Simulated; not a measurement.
Wanted: the native input for a run.

- Task: single point
- Functional: PBEsol0
- Potentials or basis: built-in PAW
- Cutoff: 420 eV (not typed: the program's choice for these potentials)
- k mesh: 5 × 5 × 5
- Occupations: fermi-dirac, width 0.05 eV
- Spin: no spin polarisation

The system is AlCu.

```xyz
2
Lattice="0.0000 2.2568 2.2568 2.2568 0.0000 2.2568 2.2568 2.2568 0.0000" Properties=species:S:1:pos:R:3 pbc="T T T"
Al    3.3852    3.3852    3.3852
Cu    0.0000    0.0000    0.0000
```

The cell was built by a generator and needn't be a form met in nature.

The input as run:

input

```
crystal:
  lattice:
    - [0.0, 2.25676728, 2.25676728]
    - [2.25676728, 0.0, 2.25676728]
    - [2.25676728, 2.25676728, 0.0]
  atoms:
    - { symbol: Al, position: [0.75, 0.75, 0.75] }
    - { symbol: Cu, position: [0.0, 0.0, 0.0] }
hamiltonian:
  xc: { exchange: pbesol, correlation: pbesol, exx: { coeff: 0.25 } }
  pseudopotentials: { kind: paw }
kpoints:
  mp_grid: { grid: [5, 5, 5] }
scf:
  occupations: { method: fermi_dirac, width: 0.05 }
output:
  forces: true
  stress: true
  eigenvalues: true
```

Results of the run:

- Pressure: 106.4 GPa
- Band gap on the k mesh: none (metal or under the smearing width)

Caveat: the k mesh is coarse (spacing up to 0.48 Å⁻¹), so the values aren't converged, least of all with exact exchange; the pressure on the cell as given is tens of GPa; the PAW data sets come from PBE, with cores solved anew for the run's functional, which leaves a small shift of forces and pressure; the thresholds are loose for stress.

It took 9 s on 1 × NVIDIA H100 80GB HBM3 with 2 threads of AMD EPYC 7R13 Processor (Zen 3), with other jobs on the host, peak memory 1.6 GiB.
